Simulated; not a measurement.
Relaxing NiPt3

Level of theory: DFT PBE, scalar-relativistic, plane waves, PAW. Cutoff 420 eV, Γ-centred k mesh, Gaussian smearing, collinear spin, first started from parallel moments.

This is the end of a relaxation of cell and atoms.

```xyz
4
Lattice="4.4242 0.0000 0.0000 -2.2121 3.8315 0.0000 0.0000 0.0000 4.5815" Properties=species:S:1:pos:R:3 pbc="T T T"
Ni    0.0000    0.0000    0.0000
Pt    0.0000    0.0000    2.2907
Pt    0.0000    2.5543    0.0000
Pt    2.2121    1.2772    0.0000
```

Energies over the elements count from the elements' standard structures at the same level, with no empirical corrections.

What space group does it have?

P6/mmm (No. 191). Conventional cell: a = 4.424 Å, c = 4.581 Å. Ni is coordinated by 2 Pt at 2.29 Å and 6 Pt at 2.55 Å; Pt on Wyckoff site b (1 atom of the primitive cell) has 2 Ni at 2.29 Å; Pt on Wyckoff site c (2 atoms of the primitive cell) has 3 Ni at 2.55 Å and 3 Pt at 2.55 Å.

What is its formation energy per atom?

0.87 eV/atom.

Is it a metal?

Yes, bands cross the Fermi level on the 12×12×10 mesh.

What net moment does it keep?

0.25 μB per atom, with site moments up to 0.55 μB.

The final run used a 12×12×10 mesh on its 4-atom cell and 0.10 eV smearing. For metals, differences of a few meV/atom aren't resolved. Spin–orbit coupling is left out. The cell came from a trial start, so NiPt3 may not exist in this structure.

Cost: 3 runs of about 5.3 core-minutes in all, on Arm Neoverse V2 (shared hosts).